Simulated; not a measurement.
## Structure relaxation of TiBr2

Theory: DFT PBE, scalar-relativistic, plane waves, PAW. Cutoff 420 eV, Γ-centred k mesh, Gaussian smearing, collinear spin, first started from parallel moments.

The start puts TiBr2 on the sites of a reported ThCu2 cell (P6/mmm, No. 191), with Ti in place of Th, Br in place of Cu, at a guessed volume.

```yaml
crystal:
  lattice:
    - [4.74451, 0.00000, 0.00000]
    - [-2.37225, 4.10886, 0.00000]
    - [0.00000, 0.00000, 3.74566]
  atoms:
    - { symbol: Ti, position: [0.00000, 0.00000, 0.00000] }
    - { symbol: Br, position: [0.33333, 0.66667, 0.50000] }
    - { symbol: Br, position: [0.66667, 0.33333, 0.50000] }
```

Cell and atoms relax at zero pressure; the relaxation can't lower the symmetry of the start. After a coarse first stage the cell is made exact in the group found at 0.06 Å.

Formation energies are uncorrected and refer to the elements' standard structures at the same level.

(1) What does it relax into?

(2) What are its volume, energy, gap and moment?

Answers

(1) It keeps P6/mmm (No. 191). Conventional cell: a = 5.106 Å, c = 3.330 Å. Ti is coordinated by 2 Ti at 3.33 Å and 12 Br at 3.39 Å; Br is coordinated by 3 Br at 2.95 Å, 2 Br at 3.33 Å and 6 Ti at 3.39 Å.

```xyz
3
Lattice="5.1060 0.0000 0.0000 -2.5530 4.4219 0.0000 0.0000 0.0000 3.3302" Properties=species:S:1:pos:R:3 pbc="T T T"
Ti    0.0000    0.0000    0.0000
Br    0.0000    2.9480    1.6651
Br    2.5530    1.4740    1.6651
```

(2) The volume per atom is 25.06 Å³. The density is 4.59 g/cm³ and the energy over the elements is 0.29 eV/atom. The gap on the 12×12×14 mesh is 0 eV (a metal) and the net moment per atom is 0.66 μB. The largest site moment is 1.95 μB.

The final run used a 12×12×14 mesh on its 3-atom cell and 0.10 eV smearing. For metals, differences of a few meV/atom aren't resolved. Symmetry constrained the relaxation, so the result can be a saddle point. The steps took roughly 2.4 core-minutes in all.